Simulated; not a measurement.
# Trial structures of Si3Ag: starts and ends

All numbers below come from DFT PBE, scalar-relativistic, plane waves, PAW. All cells share a 420 eV cutoff and Γ-centred k meshes spaced at most about 0.3 Å⁻¹ (about 0.25 or finer for metals, 2π included). No spin polarisation in the final relaxations.

Each guess was relaxed in cell and atoms at zero pressure, within the symmetry of its start. Temperature and zero-point effects are left out. Coordination counts Si atoms around Ag (those within 1.25 times the shortest such distance or 1.15 times the sum of covalent radii; a plus sign parts nearer from farther groups).

```csv
guess,made from,start group,V start (Å³/atom),end group,V end (Å³/atom),coordination at the end,gap on mesh (eV),E over the lowest end (meV/atom)
1,Ta3Pt type,Fm-3m,17.0,Fm-3m (BiF3 (D0_3)),16.3,Ag 8+6,0,165
2,Fe3Pt type,P4/mmm,17.1,?,?,?,?,?
3,random cell,Im-3m,16.5,Im-3m,17.1,Ag 6,0,0
4,Cr3Os type,Pm-3n,17.0,Pm-3n (A15),16.7,Ag 12,0,198
5,HoPd3 type,Pm-3m,16.0,Pm-3m (Cu3Au (L1_2)),16.3,Ag 12,0,140
6,MgSn3 type,P-6m2,16.8,P-6m2,15.7,Ag 6,0,46
```

Guess 2 as it starts:

```cif
data_structure
_symmetry_space_group_name_H-M 'P4/mmm'
_symmetry_Int_Tables_number 123
_cell_length_a 4.4417
_cell_length_b 4.4417
_cell_length_c 3.4751
_cell_angle_alpha 90.000
_cell_angle_beta 90.000
_cell_angle_gamma 90.000
_cell_volume 68.56
loop_
_atom_site_label
_atom_site_type_symbol
_atom_site_symmetry_multiplicity
_atom_site_Wyckoff_symbol
_atom_site_fract_x
_atom_site_fract_y
_atom_site_fract_z
_atom_site_occupancy
Si1 Si 1 b 0.00000 0.00000 0.50000 1
Si2 Si 2 f 0.00000 0.50000 0.00000 1
Ag1 Ag 1 d 0.50000 0.50000 0.50000 1
```

Question: Fill in the missing row: what does this guess relax into, and where does it rank?

Answer: It ends in Si and Ag ordered on fcc sites, space group P4/mmm (No. 123), with a = 4.220 Å, c = 3.657 Å, 16.3 Å³/atom and no gap. It lies 138 meV/atom over the lowest end, above guess 6 and within the noise of guess 5. Counting Si atoms around Ag, this end has Ag 12 and the lowest (guess 3) has Ag 6.

```
CELL_PARAMETERS angstrom
4.21978 0.00000 0.00000
0.00000 4.21978 0.00000
0.00000 0.00000 3.65705
ATOMIC_POSITIONS crystal
Si 0.00000 0.00000 0.50000
Si 0.00000 0.50000 0.00000
Si 0.50000 0.00000 0.00000
Ag 0.50000 0.50000 0.50000
```

Formation energies are uncorrected and refer to the elements' standard structures at the same level.

Question: Is the lowest end bound against the elements?

Answer: No: its formation energy is +0.41 eV/atom. A positive value: parting into the elements would lower its energy.

For metals, differences of a few meV/atom aren't resolved. A magnetic state wasn't ruled out in cells without spin, among them Im-3m, P-6m2, P4/mmm, Pm-3m, Fm-3m. With atoms moved at random, Im-3m came back. Other cells relaxed within their symmetry can be saddle points. A lower structure may well exist outside this small set. Some candidate types were left out of the draw beforehand, so a known form may be missing.

Run times: 6 of the runs behind this (PBE cell relaxation; inputs of 4 to 8 atoms) needed 15 s to 3.7 min of wall time each (median 32 s), on one thread of Arm Neoverse V2. Launch command: `dft run input.yaml --threads 1 --pin off --max-ram 2560MiB --backend cpu --events-out ev --progress --plain --runs-dir out`. The hosts were shared, so the times are rough. The program was a development build.
